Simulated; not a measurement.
**Notes on CsBr3**

```
Br Cs
1.0
     8.13557    0.00000    0.00000
    -4.06778    7.04561    0.00000
     0.00000    0.00000    4.64417
Br Cs
6 2
Direct
  0.38770 0.30190 0.25000
  0.08580 0.38770 0.75000
  0.69810 0.08580 0.25000
  0.61230 0.69810 0.75000
  0.91420 0.61230 0.25000
  0.30190 0.91420 0.75000
  0.33330 0.66670 0.25000
  0.66660 0.33330 0.75000
```

Single point with r2SCAN, no spin polarisation. Cutoff 500 eV, PAW datasets, 5×5×7 Γ-centred k mesh, cold filling (width 0.0347 eV).

(1) What is the formation energy?

(2) Give the Bader charges.

(3) What happens at the Fermi level?

(4) What do density and ELF say about some of the short contacts?

(5) Is the cell too large or too small?

(6) Which atom feels the largest force, and which way?

Origin: a known structure type with other elements, at an estimated volume, so it need not be a known compound. Caveats: many states at the Fermi level without spin polarisation, so a magnetic state may lie lower.

Answers

(1) -0.29 eV an atom against the elements' usual phases (free molecules for gases, crystals otherwise, with no correction for O₂ or N₂), so it is bound against them; other compounds may still compete. Relaxing would lower it.

(2) Bader charges in e: Cs +0.81, Br -0.27. In the mean Cs gives up most and Br takes most.

(3) It is a metal, with about 15 states/eV a cell as the mean within 0.25 eV of the Fermi level, mostly Br p (95 %).

(4) Br–Cs at 3.17 Å: least valence density 0.17 e/Å³ and ELF 0.12 there. Br–Br at 3.64 Å: least valence density 0.07 e/Å³ and ELF 0.06 there. Both are smooth PAW fields, read partly inside the augmentation spheres.

(5) The pressure is 6.0 GPa (compression positive), so with the atoms held at these fractions the cell would first expand. The principal stresses 5.4, 5.4, 7.2 GPa differ, so its shape would change too.

(6) The largest is on Br1 (and as large on other atoms): 0.74 eV/Å, components (-0.54, -0.50, 0.00). It makes 123° with the line to a nearest neighbour, Cs8 at 3.17 Å.

Timing: the run behind this (8 atoms in its input) took 78 s of wall time on one thread (processor not recorded). The program was a development build.
